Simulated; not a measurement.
## Relaxing an invented Si5F structure

Level of theory: DFT PBE, scalar-relativistic, plane waves, PAW. Cutoff 420 eV, Gaussian smearing, Γ-centred meshes. Cell and atoms relax first on a coarse mesh and then on a finer one. In between, the cell is made exact in the group found at 0.06 Å. In metals the finer mesh still leaves noise of several meV/atom or more. The steps can't lower the symmetry of their start. No spin polarisation in the relaxation; trial moments died out in a coarse test.

A trial structure of Si5F was built thus: random cell by space group and Wyckoff sites (I4_1/amd, No. 141). Its size is a rough estimate.

```
Si F
1.0
    -3.17893    3.17893    5.27151
     3.17893   -3.17893    5.27151
     3.17893    3.17893   -5.27151
Si F
10 2
Cartesian
  1.0996 1.5895 6.5894
  2.0793 1.5895 1.3179
  1.5895 1.0996 3.9536
  1.5895 2.0793 -1.3179
  -1.0996 1.5895 6.5894
  4.2785 1.5895 1.3179
  1.5895 -1.0996 3.9536
  1.5895 4.2785 -1.3179
  0.0000 0.0000 5.2715
  3.1789 0.0000 2.6358
  0.0000 3.1789 2.6358
  0.0000 0.0000 0.0000
```

The zero of energy is the elements' standard structures at the same level (F₂ as a molecule); no fitted shifts are applied.

Question: Describe the relaxed structure.

Answer: The symmetry stays I4_1/amd (No. 141). The volume per atom grows by 1.8 %, from 17.8 to 18.1 Å³. The shortest distance goes from 2.20 Å (Si–Si) to 2.39 Å (Si–Si). The ratio c/a of the conventional cell changes by a factor of 0.83. The energy falls by about 0.31 eV/atom (the start's value is from the coarse mesh). Conventional cell: a = 6.799 Å, c = 9.382 Å. Si on a site of symmetry 2 has 4 Si at 2.39–2.48 Å, 1 Si at 2.73 Å and 2 F at 2.90 Å; Si on a site of symmetry -4m2 is surrounded by 8 Si at 2.48 Å; F is surrounded by 8 Si at 2.90 Å (long against covalent radii, as for large ions).

Space group I4_1/amd:1 (No. 141). a = 6.799 Å, b = 6.799 Å, c = 9.382 Å, α = 90.00°, β = 90.00°, γ = 90.00°
| atom | site | symmetry | x | y | z |
| --- | --- | --- | --- | --- | --- |
| Si | 16f | .2. | 0.2007 | 0.2500 | 0.6250 |
| Si | 4b | -4m2 | 0.0000 | 0.0000 | 0.5000 |
| F | 4a | -4m2 | 0.0000 | 0.5000 | 0.2500 |

Question: Give its energy and gap.

Answer: The energy over the elements is +0.28 eV/atom. The gap on the 8×8×8 mesh of the 12-atom cell is 0 eV (a metal).

It can't be a ground state, since the elements alone are lower.

The last run used Gaussian smearing of 0.10 eV. A structure relaxed within its symmetry needn't be a true minimum.

Wall-clock times with 12 atoms in the input, where recorded: PBE single point (3 runs), 2.3 to 9.3 s each; PBE cell relaxation (2 runs), 15 to 51 s each. They ran on one thread of AMD EPYC 9R45 (Zen 5). Launch command: `dft run input.yaml --threads 1 --pin off --max-ram 2560MiB --backend cpu --events-out ev --progress --plain --runs-dir out`. The times give a sense of scale, and aren't a controlled comparison. The hosts were shared, so the times are rough. The program was a development build.
